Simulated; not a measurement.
# Two states of NiO

```
CELL_PARAMETERS angstrom
4.24354 2.12177 2.12177
2.12177 4.24354 2.12177
2.12177 2.12177 4.24354
ATOMIC_POSITIONS crystal
Ni 0.00000 0.00000 0.00000
Ni 0.50000 0.50000 0.50000
O 0.25000 0.25000 0.25000
O 0.75000 0.75000 0.75000
```

Single point with r2SCAN. Cutoff 500 eV, PAW datasets, 7×7×7 Γ-centred k mesh, fermi-dirac filling (width 0.1 eV).

State A: Ni1 down, Ni2 down (collinear spin). State B: Ni1 up, Ni2 down (collinear spin).

Task: Compare the two self-consistent states.

Result: State B is lower by 73.8 meV an atom at zero smearing.

| state | free energy (meV/atom) | largest moment in a small sphere (μB) | net moment (μB/cell) | gap on mesh (eV) | pressure (GPa) | largest force (eV/Å) |
| --- | --- | --- | --- | --- | --- | --- |
| A | 73.8 | 1.68 | 4.00 | 0.95 | -7.7 | 0.00 |
| B | 0.0 | 1.59 | 0.00 | 2.47 | -11.0 | 0.00 |

Origin: a known structure type with other elements, at an estimated volume, so it need not be a known compound. Caveats: atoms or cell far from equilibrium; gaps of Fe, Co and Ni magnets come out low on these datasets; an odd or shifted mesh can miss the band edges, so this level's true gap may be smaller.

Timing: of two timed runs behind this (inputs of 4 atoms), the shorter took 46 s of wall time and the longer 50 s, on one thread (processor not recorded). The program was a development build.
